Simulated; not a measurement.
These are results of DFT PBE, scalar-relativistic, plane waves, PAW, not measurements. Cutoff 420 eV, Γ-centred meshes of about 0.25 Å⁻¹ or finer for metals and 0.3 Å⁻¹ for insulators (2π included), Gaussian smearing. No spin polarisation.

All energies are static (0 K, no zero-point motion).

Two forms of Ca3Yb were relaxed alike.

A. Space group P-6m2 (No. 187), hexagonal, a = 3.851 Å, c = 12.701 Å. Ca on a site of symmetry 3m has 3 Yb at 3.84 Å and 9 Ca at 3.85–3.91 Å; Ca on a site of symmetry -6m2 has 12 Ca at 3.85–3.91 Å; Yb is surrounded by 6 Ca at 3.84 Å and 6 Yb at 3.85 Å.

B. Space group Pm-3m (No. 221), cubic, a = 5.469 Å. Around Ca lie 4 Yb at 3.87 Å and 8 Ca at 3.87 Å; Yb is surrounded by 12 Ca at 3.87 Å.

Question: Which form is favoured at zero pressure, and by what margin per atom?

Answer: A is lower, by 7 meV/atom. A has Ca and Yb ordered on dhcp sites, space group P-6m2 (No. 187), 40.8 Å³/atom and no gap on its mesh; B has the Cu3Au (L1_2) type, space group Pm-3m (No. 221), 40.9 Å³/atom and no gap. Both come from trial cells of a structure search.

For metals, differences of a few meV/atom aren't resolved. The 4f shell of Yb is treated without a Hubbard U. Trial moments fell under 0.15 μB along the way in P-6m2 and Pm-3m; another start might hold them. With atoms moved at random, A came back. B had no clear such test and can be a saddle point.

Wall times with 4 atoms in the input, where recorded: PBE single point (2 runs), 24 to 33 s each; PBE cell relaxation (2 runs), 76 s to 1.8 min each. They ran on one thread of Arm Neoverse V2. Launch command: `dft run input.yaml --threads 1 --pin off --max-ram 2560MiB --backend cpu --events-out ev --progress --plain --runs-dir out`. Each time covers all that its run computed. The hosts were shared, so the times are rough. The program was a development build.
